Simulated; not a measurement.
## WO₃ at a changed volume — 17O NMR of the central transition

Cell: a COD entry, relaxed with PBE at fixed cell and then changed (volume scaled by 1.02, ions relaxed).

Space group P4/ncc:1 (No. 130); a = 5.3235, c = 7.9147 Å.

| site | Wyckoff | site symmetry | x | y | z |
| --- | --- | --- | --- | --- | --- |
| W | 4c | 4.. | 0.5000 | 0.0000 | 0.2823 |
| O5 | 8f | ..2 | 0.2242 | 0.7758 | 0.2500 |
| O13 | 4c | 4.. | 0.5000 | 0.0000 | 0.0044 |

One atom of each set is listed.

Computed with an electronic-structure code: DFT, PBE, plane waves and PAW, scalar-relativistic, 420 eV cutoff, Γ-centred 5×5×3 k-points, Fermi–Dirac smearing 0.02 eV.

17O has I = 5/2 and Q = -25.58 mb (Pyykkö 2018); at 23.5 T its Larmor frequency is ν₀ = 135.7 MHz. Only the quadrupole interaction is simulated: positions count from each site's isotropic chemical shift, and J coupling is left out, as are shift anisotropy and dipolar coupling, which fast spinning averages.

Task: Give C_Q, η, the quadrupolar product P_Q = |C_Q|(1 + η²/3)^½, the second-order isotropic shift and the breadth of the pattern (fast magic-angle spinning) for each O site.

Result: 

```
site                     first shell  C_Q (MHz)     η  P_Q (MHz)  δ_QIS (ppm)  breadth (kHz)
  O5       2 W at 1.91 Å, angle 168°      -2.97  0.36       3.04        -3.00          0.941
 O13  2 W at 1.76–2.20 Å, angle 180°      -1.12  0.00       1.12       -0.410          0.119
```

δ_QIS = −(ν_Q²/30ν₀²)[I(I+1) − 3/4](1 + η²/3) × 10⁶ ppm with ν_Q = 3|C_Q|/[2I(2I−1)]; it falls as 1/B₀² in ppm, and the breadth as 1/B₀ in kHz.

An axis of threefold or higher order runs through O13, so V_zz lies along it and η is zero. At O5 V_zz points along the line of its two bonds (within 12°).

Without spin–orbit coupling the gradients at and beside W can be off by some per cent, at some sites by more.

The run behind this (16 atoms in its input) took 27 s (wall time) on 4 threads of Intel Xeon Platinum 8259CL (Skylake/Cascade Lake), with a peak memory of 0.87 GiB. Command: `dft run input.yaml --threads 4 --pin off --max-ram 8192MiB --backend cpu --events-out ev --progress --plain --runs-dir out`. The host was shared, so the time is rough. The program was a development build.
